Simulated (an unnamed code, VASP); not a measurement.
# H2C10O (OH-terminated C(111)) in two plane-wave programs

Wanted: the spread between two codes on one cell, functional and k mesh. The structure shown is the end of the VASP relaxation below.

Program: the unnamed code. Level of theory: plane waves, with VASP 6.6.1 beside it; single point at PBE and band structure at PBE. Results are calculated unless marked as measured.

## (1) Starting point

The cell holds 13 atoms: 10 C, 2 H and 1 O. Cell: a = 2.527 Å, b = 2.527 Å, c = 27.728 Å, α = 90.0°, β = 90.0°, γ = 60.0°. It derives from C. As first built, before any earlier steps moved the atoms: 10 layers of C at this functional's lattice, OH on top and H below. Vacuum lies along c.

Structure file:

```cif
data_structure
_symmetry_space_group_name_H-M 'P 1'
_symmetry_Int_Tables_number 1
_cell_length_a 2.5268
_cell_length_b 2.5268
_cell_length_c 27.7282
_cell_angle_alpha 90.000
_cell_angle_beta 90.000
_cell_angle_gamma 60.000
_cell_volume 153.32
loop_
_atom_site_label
_atom_site_type_symbol
_atom_site_fract_x
_atom_site_fract_y
_atom_site_fract_z
_atom_site_occupancy
C1 C 0.34253 0.32143 0.32950 1
C2 C 0.67599 0.65484 0.34711 1
C3 C 0.67615 0.65506 0.40320 1
C4 C 0.00953 0.98842 0.42177 1
C5 C 0.01022 0.98821 0.47760 1
C6 C 0.34375 0.32136 0.49621 1
C7 C 0.34459 0.32032 0.55203 1
C8 C 0.67807 0.65337 0.57067 1
C9 C 0.67775 0.65146 0.62656 1
C10 C 0.01026 0.98341 0.64515 1
H11 H 0.34284 0.32088 0.28944 1
H12 H 0.21714 0.17458 0.70792 1
O13 O 0.99570 0.96666 0.69646 1
```

## (2) VASP: relaxation, PBE

This run makes the geometry at which the two programs are then compared.

Lines of VASP's logs that name or quote its potential files are left out.

Contents of INCAR:

```
SYSTEM = H2C10O
PREC = Normal
ENCUT = 440
EDIFF = 1E-05
NELM = 120
ISMEAR = 0
SIGMA = 0.03
LREAL = Auto
ALGO = Fast
GGA = PE
NBANDS = 37
LORBIT = 11
LWAVE = .FALSE.
LCHARG = .FALSE.
KPAR = 4
IBRION = 2
NSW = 60
ISIF = 2
EDIFFG = -0.03
POTIM = 0.4
MAXMIX = 40
IDIPOL = 3
LDIPOL = .TRUE.
DIPOL = 0.5 0.5 0.505
```

Contents of POSCAR:

```
H2C10O
1.0
    2.5267879902      0.0000000000      0.0000000000
    1.2633939951      2.1882625895      0.0000000000
    0.0000000000      0.0000000000     27.7282334576
C H O
10 2 1
Direct
    0.3333333300      0.3333333300      0.3289066400
    0.6666666700      0.6666666700      0.3475078400
    0.6666666700      0.6666666700      0.4033114400
    0.0000000000      0.0000000000      0.4219126400
    0.0000000000      0.0000000000      0.4777162400
    0.3333333300      0.3333333300      0.4963174400
    0.3333333300      0.3333333300      0.5521210500
    0.6666666700      0.6666666700      0.5707222500
    0.6666666700      0.6666666700      0.6265258500
    0.0000000000      0.0000000000      0.6451270500
    0.3333333300      0.3333333300      0.2885145900
    0.3245226800      0.0000000000      0.7114854100
    0.0000000000      0.0000000000      0.6934532400
```

Contents of KPOINTS:

```
Automatic mesh
0
Gamma
12 12 1
0 0 0
```

PAW data sets: C, H and O (PBE family, release 64).

Launch:

```bash
$ mpirun -np 4 vasp_std
```

Numbers of over 12 decimals in the logs are rounded to 6 here.

The log of the run:

```text
[banner, memory and clock lines left out]
running    4 mpi-ranks, on    1 nodes
 distrk:  each k-point on    1 cores,    4 groups
 distr:  one band on    1 cores,    1 groups

 POSCAR found type information on POSCAR C H O
 POSCAR found :  3 types and      13 ions
 LDA part: xc-table for (Slater+PW92), standard interpolation
 POSCAR, INCAR and KPOINTS ok, starting setup
 FFT: planning ... GRIDC
 FFT: planning ... GRID_SOFT
 FFT: planning ... GRID
 WAVECAR not read
 entering main loop
       N       E                     dE             d eps       ncg     rms          rms(c)
DAV:   1     0.264332616145E+03    0.26433E+03   -0.21211E+04  5524   0.101E+03
DAV:   2    -0.845208127177E+02   -0.34885E+03   -0.32767E+03  7618   0.265E+02
DAV:   3    -0.108570082933E+03   -0.24049E+02   -0.23764E+02  6896   0.698E+01
DAV:   4    -0.109139539839E+03   -0.56946E+00   -0.56750E+00  7454   0.118E+01
DAV:   5    -0.109158129152E+03   -0.18589E-01   -0.18574E-01  7731   0.205E+00    0.146E+01
RMM:   6    -0.105324058512E+03    0.38341E+01   -0.46154E+00  5479   0.954E+00    0.801E+00
RMM:   7    -0.104331437075E+03    0.99262E+00   -0.29243E+00  5477   0.794E+00    0.291E+00
RMM:   8    -0.104286404247E+03    0.45033E-01   -0.33453E-01  5538   0.301E+00    0.717E-01
RMM:   9    -0.104278474313E+03    0.79299E-02   -0.49297E-02  5580   0.108E+00    0.306E-01
RMM:  10    -0.104274867950E+03    0.36064E-02   -0.11742E-02  5517   0.508E-01    0.116E-01
RMM:  11    -0.104274711405E+03    0.15655E-03   -0.47328E-03  5935   0.294E-01    0.104E-01
RMM:  12    -0.104274617391E+03    0.94014E-04   -0.28993E-03  5536   0.218E-01    0.525E-02
RMM:  13    -0.104275001958E+03   -0.38457E-03   -0.73770E-04  5780   0.100E-01    0.325E-02
RMM:  14    -0.104275312861E+03   -0.31090E-03   -0.25073E-04  5369   0.619E-02    0.127E-02
RMM:  15    -0.104275668483E+03   -0.35562E-03   -0.99255E-05  4999   0.344E-02    0.696E-03
RMM:  16    -0.104275805860E+03   -0.13738E-03   -0.28326E-05  4089   0.177E-02    0.408E-03
RMM:  17    -0.104275871377E+03   -0.65517E-04   -0.12018E-05  3831   0.120E-02    0.422E-03
RMM:  18    -0.104275909682E+03   -0.38305E-04   -0.60609E-06  3711   0.833E-03    0.106E-03
RMM:  19    -0.104275934036E+03   -0.24354E-04   -0.31859E-06  3455   0.553E-03    0.153E-03
RMM:  20    -0.104275950368E+03   -0.16333E-04   -0.12230E-06  2574   0.365E-03    0.879E-04
RMM:  21    -0.104275954456E+03   -0.40878E-05   -0.74831E-07  2701   0.364E-03
   1 F= -.10427595E+03 E0= -.10427595E+03  d E =-.104276E+03
[... from here on, the cycles between the ionic steps are left out ...]
   2 F= -.10425930E+03 E0= -.10425930E+03  d E =0.166554E-01
  44 F= -.10459567E+03 E0= -.10459567E+03  d E =-.634509E-03
  45 F= -.10459613E+03 E0= -.10459613E+03  d E =-.464661E-03
  46 F= -.10459625E+03 E0= -.10459625E+03  d E =-.583696E-03
  47 F= -.10459677E+03 E0= -.10459677E+03  d E =-.521973E-03
  48 F= -.10459701E+03 E0= -.10459701E+03  d E =-.760128E-03
  49 F= -.10459737E+03 E0= -.10459737E+03  d E =-.359728E-03
  50 F= -.10459740E+03 E0= -.10459740E+03  d E =-.386742E-03
  51 F= -.10459771E+03 E0= -.10459771E+03  d E =-.308486E-03
  52 F= -.10459772E+03 E0= -.10459772E+03  d E =-.320661E-03
  53 F= -.10459786E+03 E0= -.10459786E+03  d E =-.146732E-03
  54 F= -.10459788E+03 E0= -.10459788E+03  d E =-.162911E-03
  55 F= -.10459804E+03 E0= -.10459804E+03  d E =-.161454E-03
  56 F= -.10459805E+03 E0= -.10459805E+03  d E =-.165115E-03
 curvature:  -2.11 expect dE=-0.372E-03 dE for cont linesearch -0.267E-06
 trial: gam= 0.65202 g(F)=  0.176E-03 g(S)=  0.000E+00 ort =-0.125E-04 (trialstep = 0.911E+00)
 search vector abs. value=  0.688E-03
 bond charge predicted
       N       E                     dE             d eps       ncg     rms          rms(c)
DAV:   1    -0.104598078232E+03   -0.32880E-04   -0.25160E-02  5656   0.864E-01    0.347E-02
RMM:   2    -0.104598094267E+03   -0.16035E-04   -0.43520E-04  5504   0.114E-01    0.161E-02
RMM:   3    -0.104598092317E+03    0.19495E-05   -0.62817E-05  4997   0.416E-02
  57 F= -.10459809E+03 E0= -.10459809E+03  d E =-.460482E-04
 trial-energy change:   -0.000046  1 .order   -0.000052   -0.000153    0.000050
 step:   0.6878(harm=  0.6878)  dis= 0.00195  next Energy=  -104.598104 (dE=-0.576E-04)
 reached required accuracy - stopping structural energy minimisation
```

From OUTCAR (step 2):

```text
ion  position               nearest neighbor table
   1  0.333  0.333  0.329-  11 1.12   2 1.55   2 1.55   2 1.55
   2  0.667  0.667  0.348-   3 1.55   1 1.55   1 1.55   1 1.55
   3  0.667  0.667  0.403-   2 1.55   4 1.55   4 1.55   4 1.55
   4  0.000  0.000  0.422-   5 1.55   3 1.55   3 1.55   3 1.55
   5  0.000  0.000  0.478-   4 1.55   6 1.55   6 1.55   6 1.55
   6  0.333  0.333  0.496-   5 1.55   5 1.55   5 1.55   7 1.55
   7  0.333  0.333  0.552-   8 1.55   8 1.55   8 1.55   6 1.55
   8  0.667  0.667  0.571-   9 1.55   7 1.55   7 1.55   7 1.55
   9  0.667  0.667  0.627-   8 1.55  10 1.55  10 1.55  10 1.55
  10  0.000  0.000  0.645-  13 1.34   9 1.55   9 1.55   9 1.55
  11  0.333  0.333  0.289-   1 1.12
  12  0.325  0.000  0.711-  13 0.96
  13  0.000  0.000  0.693-  12 0.96  10 1.34

  LATTYP: Found a hexagonal cell.
 ALAT       =     2.5267879902
 C/A-ratio  =    10.9737079506

 Subroutine GETGRP returns: Found  1 space group operations
 (whereof  1 operations were pure point group operations)

The static configuration has the point symmetry C_1 .

 Found     74 irreducible k-points:

   k-points           NKPTS =     74   k-points in BZ     NKDIM =     74   number of bands    NBANDS=     37

   dimension x,y,z NGX =    14 NGY =   14 NGZ =  144
   dimension x,y,z NGXF=    28 NGYF=   28 NGZF=  288

   ENCUT  =  440.0 eV  32.34 Ry    5.69 a.u.   4.32  4.32 47.42*2*pi/ulx,y,z

   NELECT =      48.0000    total number of electrons

 k-points in reciprocal lattice and weights: Automatic mesh
   0.00000000  0.00000000  0.00000000       0.007
   0.08333333 -0.00000000  0.00000000       0.014
   0.08333333  0.08333333  0.00000000       0.014
   0.00000000  0.08333333  0.00000000       0.014
   0.16666667  0.00000000  0.00000000       0.014
   0.16666667  0.16666667  0.00000000       0.014
   0.00000000  0.16666667  0.00000000       0.014
   0.25000000 -0.00000000  0.00000000       0.014
   0.25000000  0.25000000  0.00000000       0.014
[...]
0.41666667 -0.33333333  0.00000000       0.014
  -0.33333333  0.33333333  0.00000000       0.014

 dipolmoment           0.000000      0.000000      0.051923 electrons x Angstroem

 average (electrostatic) potential at core
       1 -53.4290       2 -53.5734       3 -53.5845       4 -53.5830       5 -53.5926
       6 -53.5936       7 -53.5866       8 -53.6131       9 -53.3090      10 -54.2889
      11 -36.5549      12 -37.3343      13 -73.9786

 E-fermi :   2.3930

 k-point     1 :       0.0000    0.0000    0.0000
  band No.  band energies     occupation
    ...
     20       0.3328      2.00000
     21       0.8788      2.00000
     22       1.1105      2.00000
     23       1.4144      2.00000
     24       2.1788      2.00000
     25       4.0326      0.00000
     26       5.3385      0.00000
     27       5.7946      0.00000
     28       6.7219      0.00000
     29       6.9725      0.00000
    ...

 k-point     2 :       0.0833   -0.0000    0.0000
  band No.  band energies     occupation
    ...
     20       0.1310      2.00000
     21       0.4717      2.00000
     22       0.6678      2.00000
     23       1.0858      2.00000
     24       1.8388      2.00000
     25       4.1930      0.00000
     26       5.5343      0.00000
     27       5.9886      0.00000
     28       6.8519      0.00000
     29       7.1941      0.00000
    ...

 k-point     3 :       0.0833    0.0833    0.0000
  band No.  band energies     occupation
    ...
     20       0.0776      2.00000
     21       0.3806      2.00000
     22       0.7638      2.00000
     23       0.8784      2.00000
     24       2.0445      2.00000
     25       4.1930      0.00000
     26       5.5342      0.00000
     27       5.9996      0.00000
     28       6.8601      0.00000
     29       7.2145      0.00000
    ...

  Total        1.8013720      2.2100501     -0.9240916     -0.3206689      0.0777643     -0.0828442
  in kB       18.8245041     23.0952286     -9.6568427     -3.3510195      0.8126437     -0.8657297
  external PRESSURE =      10.7542967 kB  Pullay stress =       0.0000000 kB

  energy-cutoff  :      440.00
  volume of cell :      153.32
      direct lattice vectors                 reciprocal lattice vectors
     2.526787990  0.000000000  0.000000000     0.395759361 -0.228491774  0.000000000
     1.263393995  2.188262589  0.000000000     0.000000000  0.456983547  0.000000000
     0.000000000  0.000000000 27.728233458     0.000000000  0.000000000  0.036064324

 POSITION                                       TOTAL-FORCE (eV/Angst)
 -----------------------------------------------------------------------------------
      1.27159      0.70338      9.13645         0.009903      0.001059      0.008810
      2.53541      1.43296      9.62467        -0.005884      0.000763      0.009356
      2.53609      1.43344     11.17998         0.002596      0.000086     -0.017133
      1.27285      2.16293     11.69485         0.005567     -0.002889     -0.010372
      1.27431      2.16246     13.24290        -0.004914     -0.001548      0.004078
      1.27458      0.70321     13.75912        -0.002290     -0.005389     -0.005639
      1.27540      0.70095     15.30693        -0.004755     -0.002255      0.007355
      2.53879      1.42974     15.82362         0.004620     -0.001328      0.000870
      2.53558      1.42556     17.37340        -0.003793     -0.002074      0.003670
      1.26837      2.15196     17.88897        -0.004436      0.002149      0.009722
      1.27169      0.70218      8.02565        -0.000315      0.004959      0.014028
      0.76923      0.38204     19.62944        -0.006890      0.001556     -0.011519
      3.73719      2.11531     19.31166         0.010593      0.004911     -0.013227
 -----------------------------------------------------------------------------------
    total drift:                                0.005948      0.018302     -0.006061

  FREE ENERGIE OF THE ION-ELECTRON SYSTEM (eV)
  ---------------------------------------------------
  free  energy   TOTEN  =      -104.5980923174 eV

  energy  without entropy=     -104.5980923174  energy(sigma->0) =     -104.59809232

 reached required accuracy - stopping structural energy minimisation

 vacuum level on the upper side and lower side of the slab         6.508         4.792

 total charge
# of ion       s       p       d       tot
------------------------------------------
    1        0.839   1.758   0.000   2.597
    2        0.829   1.744   0.000   2.572
    3        0.831   1.740   0.000   2.571
    4        0.830   1.743   0.000   2.574
    5        0.830   1.742   0.000   2.573
    6        0.830   1.742   0.000   2.573
    7        0.830   1.742   0.000   2.573
    8        0.830   1.739   0.000   2.570
    9        0.836   1.756   0.000   2.592
   10        0.826   1.685   0.000   2.511
   11        0.646   0.041   0.000   0.686
   12        0.581   0.125   0.000   0.705
   13        1.577   3.646   0.000   5.223
--------------------------------------------------
tot         11.115  21.203   0.000  32.318

[... 3 further parts left out ...]
```

(Part 1 of 3 ends here.)

[Lines on the potential files, build, host, timing and source positions are cut from VASP's logs without a mark.]

[Logs are printed without paths, hosts, clocks, repeated set-up lines and the standing remarks that a program may print on its own settings, such as how far it seeks lower states.]

[Hosts, paths, dates, database ids (printed as entryN), source tags and the programs' standing remarks are cut or masked in the printed files.]
